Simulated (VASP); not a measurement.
Write the native input for VASP 6.6.1 that does the following.

```
Task                   : single point
Functional             : PBE
Potentials or basis    : VASP PAW PBE potentials, release 64 (Zn, Sn_d, N)
Cutoff                 : 520 eV
k mesh                 : 8 × 8 × 3
Occupations            : gaussian, width 0.15 eV
Spin                   : no spin polarisation
Further INCAR settings : PREC = Normal; LREAL = Auto; ALGO = Fast; EDIFF = 1e-05; NBANDS = 59
```

The structure of Zn2SnN2 lies in POSCAR:

```
Zn2SnN2
1.0
    3.3784090000      0.0000000000      0.0000000000
   -3.3784100000      5.8515760000      0.0000000000
    0.0000000000      0.0000000000      8.3110000000
Zn Sn N
4 2 4
Direct
    0.6666670000      0.1666665000      0.2991900000
    0.6666670000      0.6666665000      0.2991900000
    0.6666670000      0.1666665000      0.7008100000
    0.6666670000      0.6666665000      0.7008100000
    0.3333330000      0.3333335000      0.0000000000
    0.3333330000      0.8333335000      0.0000000000
    0.3333330000      0.3333335000      0.2651870000
    0.3333330000      0.8333335000      0.2651870000
    0.3333330000      0.3333335000      0.7348130000
    0.3333330000      0.8333335000      0.7348130000
```

The cell was built by a generator and needn't be a form met in nature.

The input as run:

INCAR

```
PREC     = Normal         # precision mode
ENCUT    = 520            # plane-wave cutoff, eV
EDIFF    = 1E-5           # SCF threshold, eV
ISMEAR   = 0              # smearing method
SIGMA    = 0.15           # smearing width, eV
LREAL    = Auto         
LASPH    = T              # aspherical terms in the spheres
NELM     = 80             # most SCF steps
ALGO     = Fast           # electronic algorithm
ISIF     = 2              # what is computed and relaxed
LWAVE    = F              # write WAVECAR
LCHARG   = F              # write CHGCAR
GGA      = PE             # functional
NBANDS   = 59             # bands
```

KPOINTS

```
regular mesh
0
Gamma
  8 8 3
```

Potentials or basis: VASP PAW PBE potentials, release 64 (Zn, Sn_d, N).

The run is started by

```console
$ cat potpaw_PBE.64/Zn/POTCAR potpaw_PBE.64/Sn_d/POTCAR potpaw_PBE.64/N/POTCAR > POTCAR
$ mpirun -np 1 vasp_std > vasp.out
```

Results of the run:

| Item | Value |
| --- | --- |
| Pressure | 0.2 GPa |
| Largest force | 0.018 eV/Å |
| Band gap on the k mesh | none (metal or under the smearing width) |

Wall time 6 min on 1 thread of AMD EPYC 7R13 Processor (Zen 3), with other jobs on the host, peak memory 0.36 GiB.
